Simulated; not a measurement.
Computed with an electronic-structure code, DFT PBE, scalar-relativistic, plane waves, PAW, and for the lanthanide a 4f-in-core norm-conserving potential. All cells share a 690 eV cutoff and Γ-centred k meshes spaced at most about 0.3 Å⁻¹ (2π included). No spin polarisation in the final relaxations.

All energies are static (0 K, no zero-point motion). All come from trial cells, and lower structures may exist.

Question: These unrelaxed guesses for CsTbF4 are each relaxed within their symmetry. Order them by the energy at which they end, lowest first.
1.

Space group Cmmm (No. 65). a = 8.279 Å, b = 8.296 Å, c = 3.892 Å, α = 90.00°, β = 90.00°, γ = 90.00°
```
atom  site  symmetry       x       y       z
  Cs    2b       mmm  0.5000  0.0000  0.0000
  Tb    2d       mmm  0.0000  0.0000  0.5000
   F    4g       2mm  0.1972  0.0000  0.0000
   F    4j       m2m  0.5000  0.1920  0.5000
```

2.

Space group F-43m (No. 216). a = 8.154 Å, b = 8.154 Å, c = 8.154 Å, α = 90.00°, β = 90.00°, γ = 90.00°
```csv
atom,site,symmetry,x,y,z
Cs,4b,-43m,0.5000,0.0000,0.0000
Tb,4d,-43m,0.2500,0.2500,0.7500
F,16e,.3m,0.0454,0.4546,0.5454
```

3.

Space group P4/mmm (No. 123). a = 4.055 Å, b = 4.055 Å, c = 6.784 Å, α = 90.00°, β = 90.00°, γ = 90.00°
```json
{"atom": "Cs", "site": "1a", "symmetry": "4/mmm", "x": "0.0000", "y": "0.0000", "z": "0.0000"}
{"atom": "Tb", "site": "1d", "symmetry": "4/mmm", "x": "0.5000", "y": "0.5000", "z": "0.5000"}
{"atom": "F", "site": "2g", "symmetry": "4mm", "x": "0.0000", "y": "0.0000", "z": "0.5985"}
{"atom": "F", "site": "2h", "symmetry": "4mm", "x": "0.5000", "y": "0.5000", "z": "0.0986"}
```

Answer: 1 (ends in Cmmm, 0 meV/atom), 2 (ends in F-43m, 0.39 eV/atom), 3 (ends in P4/mmm, 0.48 eV/atom).

Cells relaxed within their symmetry can be saddle points. Some structure types and database cells were kept out of the candidates from the start, so a known form may be missing.

The lanthanide is trivalent by construction, without f bands, f moments or other valences.

Run times: 3 of the runs behind this (PBE cell relaxation; inputs of 6 atoms) took 78 s to 2.6 min of wall time each, on one thread of Intel Xeon at 2.5 GHz (Skylake/Cascade Lake). Launch command: `dft run input.yaml --threads 1 --pin off --max-ram 2560MiB --backend cpu --events-out ev --progress --plain --runs-dir out`. The hosts were shared with other jobs. The program was a development build.
